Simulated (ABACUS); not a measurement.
## CuF: single point with PBE

The system is CuF, a sheet with vacuum.

```
CELL_PARAMETERS angstrom
3.47684 0.00000 0.00000
-1.73842 3.01103 0.00000
0.00000 0.00000 23.80000
ATOMIC_POSITIONS crystal
Cu 0.66667 0.33333 0.29412
F 0.33333 0.66667 0.29412
```

The cell was built by a generator and needn't be a form met in nature.

```json
{
 "Program": "ABACUS 3.10.1",
 "Task": "single point",
 "Functional": "PBE",
 "Potentials or basis": "PseudoDojo NC SR 0.4.1 PBE standard",
 "Cutoff": "1361 eV",
 "Density cutoff": "5442 eV",
 "Basis": "DZP LCAO (the cutoffs set its grid)",
 "k mesh": "6 × 6 × 1",
 "Occupations": "fermi-dirac, width 0.05 eV",
 "Spin": "no spin polarisation",
 "Radial cutoff of the potentials (pseudo_rcut)": "7 bohr",
 "Orbital files": "Cu Cu_confined-atom_7au_3s2p2d1f.orb, F F_confined-atom_6au_2s2p1d.orb",
 "SCF threshold on the density": "1e-06",
 "Max SCF steps": "100",
 "Eigensolver": "genelpa",
 "Mixing": "broyden",
 "Mixing share": "0.3",
 "Symmetry key": "1",
 "Mixing history": "12",
 "Dipole correction": "yes"
}
```

```
Band gap on the k mesh : none (metal or under the smearing width)
Mulliken charges       : Cu +0.39; F -0.39 e
```

Levels at points of the mesh, in eV from the Fermi level:
| k point | band 11 | band 12 | band 13 | band 14 | band 15 | band 16 |
| --- | --- | --- | --- | --- | --- | --- |
| (0.00, 0.00, 0.00) | -1.12 | -0.08 | -0.03 | -0.03 | 6.07 | 12.04 |
| (0.50, 0.00, 0.00) | -1.05 | -0.95 | -0.69 | 4.17 | 6.41 | 6.84 |
| (0.00, 0.50, 0.00) | -1.05 | -0.95 | -0.69 | 4.17 | 6.41 | 6.84 |
| (0.50, 0.50, 0.00) | -1.05 | -0.95 | -0.69 | 4.17 | 6.41 | 6.84 |

Wall time 15 s on 4 MPI ranks on Intel(R) Xeon(R) Platinum 8259CL CPU @ 2.50GHz (Skylake/Cascade Lake), with other jobs on the host, peak memory 0.64 GiB a rank.

Caveat: the atomic orbitals were generated for these runs and aren't a published set; Mulliken charges move with the basis; the basis of atomic orbitals isn't converged, which shifts pressures, moduli and gaps; the run has no spin polarisation; semilocal functionals often make such compounds metallic where correlation or magnetic order opens a gap, which also shifts bond lengths. With open d or f shells a metallic result of PBE can be an artefact of self-interaction; +U or a hybrid may open a gap.
